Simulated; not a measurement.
**A decomposition energy, worked out: MgCd5O6**

These are results of an electronic-structure code, DFT PBE, scalar-relativistic, plane waves, PAW, not measurements. All cells share a 420 eV cutoff and Γ-centred k meshes spaced at most about 0.3 Å⁻¹ (about 0.25 or finer for metals, 2π included). No spin polarisation.

Energies over the elements count from the elements' standard structures at the same level (O₂ as a molecule), with no fitted energy shifts.

Temperature and zero-point effects are left out.

A trial structure of MgCd5O6 (reached from: Mg and Cd ordered on rock salt sites; relaxed: space group P-3m1 (No. 164), a = 3.303 Å, c = 16.389 Å) has a formation energy of -1.259 eV/atom. At its composition the lowest mixture among the elements and 14 reference phases computed alike (others may be missing) consists of these:

```
      phase             source  ΔE_f (eV/atom)
CdO (Fm-3m)      textbook type          -1.010
MgO (Fm-3m)  Materials Project          -2.685
```

Task: Write the balanced decomposition and find its energy per atom, per formula unit and per mole of formula units.

Result: Balancing Mg, Cd and O gives MgCd5O6 → 5 CdO + MgO. The left side holds 12 atoms, and the products take 10/12 (CdO) and 2/12 (MgO) of them. The mixture therefore lies at 10/12 × (-1.010) + 2/12 × (-2.685) = -1.289 eV/atom. The reaction energy is -1.289 − (-1.259) = -0.030 eV/atom. Times 12 atoms that is -0.360 eV per MgCd5O6, and times 96.485 it is -35 kJ per mole of MgCd5O6. Decomposition is downhill, so the trial structure is unstable against this mixture.
